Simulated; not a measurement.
Theory: DFT PBE, scalar-relativistic, plane waves, PAW. All cells share a 420 eV cutoff and Γ-centred k meshes spaced about 0.3 Å⁻¹ or finer (0.25 for metals, 2π included). No spin polarisation.

Relaxed structures of Si7B, with energies over the first row. Coordination counts Si atoms around B (those within 1.25 times the shortest such distance or 1.15 times the sum of covalent radii).

| # | form | sites | V (Å³/atom) | coordination | ΔE (meV/atom) |
| --- | --- | --- | --- | --- | --- |
| 1 | P-43m | Si 4e, 3c; B 1a | 18.2 | B 4 | 0 |
| 2 | P-4m2 | Si 1d, 2g, 2g, 2f; B 1a | 18.3 | B 4 | 19 |

A further structure, relaxed alike:

```cif
data_structure
_symmetry_space_group_name_H-M 'P 1'
_symmetry_Int_Tables_number 1
_cell_length_a 7.4153
_cell_length_b 7.4153
_cell_length_c 7.4153
_cell_angle_alpha 60.508
_cell_angle_beta 60.508
_cell_angle_gamma 60.508
_cell_volume 291.62
loop_
_atom_site_label
_atom_site_type_symbol
_atom_site_fract_x
_atom_site_fract_y
_atom_site_fract_z
_atom_site_occupancy
Si1 Si 0.04713 0.60216 0.04713 1
Si2 Si 0.04713 0.04713 0.60216 1
Si3 Si 0.60216 0.04713 0.04713 1
Si4 Si 0.94591 0.43099 0.43099 1
Si5 Si 0.43099 0.94591 0.43099 1
Si6 Si 0.43099 0.43099 0.94591 1
Si7 Si 0.56437 0.56437 0.56437 1
Si8 Si 0.95287 0.95287 0.39784 1
Si9 Si 0.95287 0.39784 0.95287 1
Si10 Si 0.39784 0.95287 0.95287 1
Si11 Si 0.05409 0.56901 0.56901 1
Si12 Si 0.56901 0.05409 0.56901 1
Si13 Si 0.56901 0.56901 0.05409 1
Si14 Si 0.43563 0.43563 0.43563 1
B1 B 0.94840 0.94840 0.94840 1
B2 B 0.05160 0.05160 0.05160 1
```

**Question.** Where does it fall in the ranking, and at what energy?

**Answer.** It is the highest, 50 meV/atom above row 1, with space group R-3m (No. 166) and 18.2 Å³/atom. Counting Si atoms around B, this cell has B 3 and row 1 has B 4. This cell holds Si–Si bonds in all directions (shortest 2.32 Å) and B–B pairs (shortest 1.87 Å); row 1 holds Si–Si bonds in all directions (shortest 2.36 Å). Si on a site of symmetry m has 1 B at 2.12 Å and 3 Si at 2.36–2.42 Å; Si on a second site of symmetry m is surrounded by 4 Si at 2.32–2.36 Å; Si on a site of symmetry 3m is surrounded by 4 Si at 2.33 Å; B is surrounded by 1 B at 1.87 Å and 3 Si at 2.12 Å.

Even the lowest cell shown lies +0.11 eV/atom against the elements' standard structures at this level. The k mesh leaves some 4 meV/atom of noise in the energy of each metallic cell. With atoms moved at random, row 1 and row 2 came back. The further cell had no clear such test and can be a saddle point. Some types were kept out of the candidates beforehand, so the set may lack a known form.

Wall-clock times, where recorded: PBE phonon run, 24 s on 3 threads; PBE cell relaxation (3 runs, 8 to 16 atoms), 11 to 51 s each on one thread. They ran on AMD EPYC 9R45 (Zen 5). Launch command of the longest: `dft run input.yaml --threads 1 --pin off --max-ram 2560MiB --backend cpu --events-out ev --progress --plain --runs-dir out`. Each time covers all that its run computed. The hosts were shared, so the times are rough. The program was a development build.
